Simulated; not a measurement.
## Ge6Pd under compression: one row to predict

The cell was found from a proposed guess, not taken from experiment.

Method: DFT PBE, scalar-relativistic, plane waves, PAW. Settings of the last relaxation (7-atom cell): 420 eV, 12×12×4 k points, Gaussian smearing of 0.10 eV, no spin polarisation.

```cif
data_structure
_symmetry_space_group_name_H-M 'P-3m1'
_symmetry_Int_Tables_number 164
_cell_length_a 4.1879
_cell_length_b 4.1879
_cell_length_c 10.6078
_cell_angle_alpha 90.000
_cell_angle_beta 90.000
_cell_angle_gamma 120.000
_cell_volume 161.12
loop_
_atom_site_label
_atom_site_type_symbol
_atom_site_symmetry_multiplicity
_atom_site_Wyckoff_symbol
_atom_site_fract_x
_atom_site_fract_y
_atom_site_fract_z
_atom_site_occupancy
Ge1 Ge 2 d 0.33333 0.66667 0.06838 1
Ge2 Ge 2 d 0.33333 0.66667 0.30715 1
Ge3 Ge 2 c 0.00000 0.00000 0.38172 1
Pd1 Pd 1 a 0.00000 0.00000 0.00000 1
```

The cell was set to several volumes, with shape and atoms relaxed at each where symmetry leaves them free. Pressure is positive in compression, and energies count from the lowest row. No row has a gap on its mesh.

```csv
row,V (Å³/atom),P (GPa),ΔE (meV/atom)
1,20.255,10.82,81.8
2,20.945,7.33,43.0
3,21.636,?,?
4,22.326,2.01,4.2
5,23.017,0.00,0.0
6,23.707,-1.72,3.8
7,24.398,-3.17,14.4
8,25.318,-4.74,37.4
```

Question: Find B = −V·ΔP/ΔV from rows 4 and 6 and from rows 1 and 2, and from the two its slope B′ and its value B0 at zero pressure.

Answer: Rows 4 and 6 give −(22.326 + 23.707)/2 × (-1.72 − (2.01))/(23.707 − 22.326) = 62.2 GPa at a mean pressure of 0.14 GPa. Rows 1 and 2 give −(20.255 + 20.945)/2 × (7.33 − (10.82))/(20.945 − 20.255) = 104.2 GPa at a mean pressure of 9.07 GPa. So B′ = (104.2 − 62.2)/(9.07 − (0.14)) = 4.70 and B0 = 62.2 − 4.70 × (0.14) = 61.5 GPa. A third-order Birch–Murnaghan fit to all the energies gives B0 = 62.2 GPa and B′ = 4.8.

Question: Estimate the pressure and energy of row 3.

Answer: From row 5, V0 = 23.017 × (1 + (0.00)/61.5) = 23.017 Å³/atom. Murnaghan's form P = (B0/B′)·[(V0/V)^B′ − 1] gives (61.5/4.70) × [(23.017/21.636)^4.70 − 1] = 4.42 GPa; the computed pressure is 4.42 GPa, so the estimate is off by 0.00 GPa. The work of compression from row 4, with the mean of the two pressures, gives ΔE = 4.2 + (4.42 + 2.01)/2 × (22.326 − 21.636)/160.2 × 1000 = 18.0 meV/atom (1 eV/Å³ = 160.2 GPa); the computed value is 17.9 meV/atom.

All volumes keep the k mesh of the relaxed cell. A later test with randomly moved atoms came back to the same energy, though modes that don't fit the test's cell weren't probed.

Wall time of the runs with 7 atoms in the input, where recorded: PBE cell relaxation (2 runs), 15 s to 1.9 min each; PBE fixed-volume relaxation (7 runs), 64 to 80 s each. They ran on one thread of Intel Xeon 6975P-C (Granite Rapids). Launch command: `dft run input.yaml --threads 1 --pin off --max-ram 2560MiB --backend cpu --events-out ev --progress --plain --runs-dir out`. The times give a sense of scale, and aren't a controlled comparison. The hosts were shared, and the program was a development build.
